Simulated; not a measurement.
Computed with DFT PBE, scalar-relativistic, plane waves, PAW. All cells share a 420 eV cutoff and Γ-centred k meshes spaced about 0.3 Å⁻¹ or finer (0.25 for metals, 2π included). No spin polarisation.

All energies are static (0 K, no zero-point motion).

Compare these two cells of GaAsSe3, each relaxed at this level.

A.

```
Ga As Se
1.0
     1.89598    1.09464   10.02043
    -1.89598    1.09464   10.02043
     0.00000   -2.18929   10.02043
Ga As Se
1 1 3
Direct
  0.39314 0.39314 0.39314
  0.60923 0.60923 0.60923
  0.76809 0.76809 0.76809
  0.22773 0.22773 0.22773
  0.00180 0.00180 0.00180
```

B.

```
Ga As Se
1.0
     3.48960   -5.61414    0.00000
     3.48960    5.61414    0.00000
    -1.10544    0.00000    7.26981
Ga As Se
2 2 6
Direct
  0.07322 0.91502 0.47945
  0.91502 0.07322 0.97945
  0.56798 0.39885 0.02744
  0.39885 0.56798 0.52743
  0.20191 0.03757 0.81283
  0.73067 0.54431 0.42080
  0.03757 0.20191 0.31283
  0.54431 0.73067 0.92080
  0.87748 0.40301 0.88448
  0.40301 0.87748 0.38448
```

Question: Which is lower in energy, and by how much?

Answer: They are level within the accuracy (2 meV/atom apart, with A the lower in these runs). A has space group R3m (No. 160), 25.0 Å³/atom and a gap of 0.48 eV on its mesh; B has space group Cc (No. 9), 28.5 Å³/atom and a gap of 1.25 eV. Counting Se atoms around As and Ga (those within 1.25 times the shortest such distance or 1.15 times the sum of covalent radii, 1.27 where that leaves under three; a plus sign parts nearer from farther groups), A has Ga 3+3, As 6 and B has Ga 4, As 2+2. In A, Ga is surrounded by 3 Se at 2.52 Å and 3 Se at 2.80 Å; As has 3 Se at 2.62 Å and 3 Se at 2.82 Å; around Se on its first site lie 3 Ga at 2.52 Å; 2 more sites not described. In B, around Ga lie 4 Se at 2.42–2.48 Å; around As lie 2 Se at 2.36–2.45 Å, 1 Se at 2.78 Å and 1 Se at 2.93 Å; Se on its first site has 2 Ga at 2.42–2.48 Å and 1 As at 2.78 Å; 2 more sites not described. Both come from trial cells of a structure search, whose lowest cell (R3m, 26.9 Å³/atom) lies 34 meV/atom below the lower of the two.

No dispersion correction is applied, so the spacing and binding between layers, chains or molecules are poorly described (R3m), and this can change margins and order among such cells. Kohn–Sham gaps at this level usually fall short of measured ones. Cells relaxed within their symmetry can be saddle points. Some types were kept out of the candidates beforehand, so the set may lack a known form.

Run times: 3 of the runs behind this (PBE cell relaxation; inputs of 5 to 10 atoms) took 6.4 to 9.6 min of wall time each, on 4 threads of AMD EPYC 7571. Launch command: `dft run input.yaml --threads 4 --pin off --max-ram 10240MiB --backend cpu --events-out ev --progress --plain --runs-dir out`. The hosts were shared, and the program was a development build.
